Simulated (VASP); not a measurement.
**A VASP 6.6.1 single-point calculation on CdTe**

INCAR

```
LDAUL = 2 -1
LDAUJ = 0 0
EDIFF = 1E-7
NELM = 120
LDAUU = 1.0 0
ISIF = 2
LREAL = .FALSE.
LMAXMIX = 4
ENCUT = 520
NBANDS = 16
IBRION = -1
LCHARG = .FALSE.
ISMEAR = 0
LDAU = .TRUE.
PREC = Accurate
LWAVE = .FALSE.
GGA = PE
LASPH = .TRUE.
LDAUTYPE = 2
NSW = 0
SIGMA = 0.5
```

KPOINTS

```
KPOINTS created by Atomic Simulation Environment
0
Gamma
6 6 6
0 0 0
```

POSCAR

```
Cd Te
 1.0000000000000000
    -0.0795542853000000    3.2659999331999998    3.2659999331999998
     3.2659999331999998   -0.0795542853000000    3.2659999331999998
     3.2659999331999998    3.2659999331999998   -0.0795542853000000
 Cd  Te
   1   1
Cartesian
 -0.0151044151085499 -0.0151044151085499 -0.0151044151085499
  1.6282158103835500  1.6282158103835500  1.6282158103835500
```

The recommended PBE PAW datasets give the neutral cell 18 valence electrons.

Command

```
mpirun -np 1 vasp_std
```

OSZICAR

```
N       E                     dE             d eps       ncg     rms          rms(c)
DAV:   1     0.101392358997E+03    0.10139E+03   -0.84031E+03  1032   0.975E+02
DAV:   2    -0.101379435370E+01   -0.10241E+03   -0.97475E+02  1240   0.234E+02
DAV:   3    -0.478810148252E+01   -0.37743E+01   -0.37700E+01  1288   0.477E+01
DAV:   4    -0.482366513798E+01   -0.35564E-01   -0.35563E-01  1552   0.396E+00
DAV:   5    -0.482375232818E+01   -0.87190E-04   -0.87190E-04  1320   0.185E-01    0.512E+00
DAV:   6    -0.461220564076E+01    0.21155E+00   -0.36475E-01  1176   0.680E+00    0.416E+00
DAV:   7    -0.459893108116E+01    0.13275E-01   -0.10387E-01  1224   0.205E+00    0.159E+00
DAV:   8    -0.460028762373E+01   -0.13565E-02   -0.10549E-02  1144   0.114E+00    0.454E-01
DAV:   9    -0.460070303093E+01   -0.41541E-03   -0.10488E-03  1248   0.320E-01    0.102E-01
DAV:  10    -0.460075588703E+01   -0.52856E-04   -0.11242E-04  1296   0.110E-01    0.589E-02
DAV:  11    -0.460079964503E+01   -0.43758E-04   -0.80639E-05  1184   0.551E-02    0.376E-02
DAV:  12    -0.460079894544E+01    0.69959E-06   -0.27162E-06  1288   0.122E-02    0.232E-02
DAV:  13    -0.460079878559E+01    0.15985E-06   -0.89666E-07  1296   0.440E-03    0.107E-02
DAV:  14    -0.460079901899E+01   -0.23340E-06   -0.87569E-07  1192   0.428E-03    0.645E-03
DAV:  15    -0.460079909893E+01   -0.79936E-07   -0.35774E-08  1096   0.147E-03
   1 F= -.46007991E+01 E0= -.45981852E+01  d E =-.522782E-02
```

From OUTCAR

```
k-points           NKPTS =     32   k-points in BZ     NKDIM =     32   number of bands    NBANDS=     16

   NELECT =      18.0000    total number of electrons

   dimension x,y,z NGX =    36 NGY =   36 NGZ =   36
   dimension x,y,z NGXF=    72 NGYF=   72 NGZF=   72

  energy-cutoff  :      520.00
  volume of cell :       72.22
      direct lattice vectors                 reciprocal lattice vectors
    -0.079554285  3.265999933  3.265999933    -0.147609426  0.151294712  0.151294712
     3.265999933 -0.079554285  3.265999933     0.151294712 -0.147609426  0.151294712
     3.265999933  3.265999933 -0.079554285     0.151294712  0.151294712 -0.147609426

 k-points in reciprocal lattice and weights: KPOINTS created by Atomic Simulation Env
   0.00000000  0.00000000  0.00000000       0.005
   0.16666667  0.00000000  0.00000000       0.028
   0.33333333  0.00000000  0.00000000       0.028
   0.50000000  0.00000000 -0.00000000       0.014
   0.16666667  0.16666667 -0.00000000       0.028
   0.33333333  0.16666667 -0.00000000       0.056
   0.50000000  0.16666667 -0.00000000       0.056
  -0.33333333  0.16666667 -0.00000000       0.056
   ...

 E-fermi :   2.3987

 k-point     1 :       0.0000    0.0000    0.0000
  band No.  band energies     occupation
      1      -9.0156      2.00000
      2      -6.6614      2.00000
      3      -6.6614      2.00000
      4      -6.6598      2.00000
      5      -6.4533      2.00000
      6      -6.4533      2.00000
      7       1.7486      1.93403
      8       1.7486      1.93403
      9       1.8926      1.84772
     10       2.4347      0.91883
     11       6.3818      0.00000
     12       6.3818      0.00000
     13       6.7062      0.00000
     14       9.2224      0.00000
     15      11.0402      0.00000
     16      11.0402      0.00000

 k-point     2 :       0.1667    0.0000    0.0000
  band No.  band energies     occupation
      1      -8.9390      2.00000
      2      -6.6469      2.00000
      3      -6.6468      2.00000
      4      -6.5769      2.00000
      5      -6.4547      2.00000
      6      -6.4532      2.00000
      7       0.1124      2.00000
      8       1.5598      1.98235
      9       1.6967      1.95292
     10       3.5626      0.00100
     11       6.4903      0.00000
     12       6.7107      0.00000
     13       6.9553      0.00000
     14      10.1662      0.00000
     15      10.1767      0.00000
     16      10.3875      0.00000

 k-point     3 :       0.3333    0.0000    0.0000
  band No.  band energies     occupation
      1      -8.7918      2.00000
      2      -6.6233      2.00000
      3      -6.6206      2.00000
      4      -6.4538      2.00000
      5      -6.4492      2.00000
      6      -6.3218      2.00000
      7      -1.5552      2.00000
      8       1.2385      1.99897
      9       1.3675      1.99646
     10       3.7504      0.00013
     11       7.0548      0.00000
     12       7.1307      0.00000
     13       7.8984      0.00000
     14       9.9313      0.00000
     15      10.4250      0.00000
     16      10.8414      0.00000

 ...

  Total        0.1217644      0.1217644      0.1217644      0.1952998      0.1952998      0.1952998
  in kB        2.7012857      2.7012857      2.7012857      4.3326334      4.3326334      4.3326334
  external PRESSURE =       2.7012857 kB  Pullay stress =       0.0000000 kB

 POSITION                                       TOTAL-FORCE (eV/Angst)
 -----------------------------------------------------------------------------------
      6.43734      6.43734      6.43734        -0.003356     -0.003356     -0.003356
      1.62822      1.62822      1.62822         0.003356      0.003356      0.003356
 -----------------------------------------------------------------------------------
    total drift:                                0.000348      0.000348      0.000348

  FREE ENERGIE OF THE ION-ELECTRON SYSTEM (eV)
  ---------------------------------------------------
  free  energy   TOTEN  =        -4.6007990989 eV

  energy  without entropy=       -4.5955712755  energy(sigma->0) =       -4.59818519
```

It converged. Results: gap between bands v and c on the k mesh 0.54 eV; least direct gap on the k mesh 0.54 eV; pressure 0.3 GPa. Band v is the last that the valence electrons fill when counted band by band, and c is the next.

On sound settings PBE gives a gap of 0.50 eV on its mesh and a pressure of 0.2 GPa for the intended cell.

The run took about 43 s on one core of a shared host (Intel Xeon Platinum 8488C) and held 0.21 GiB at most.
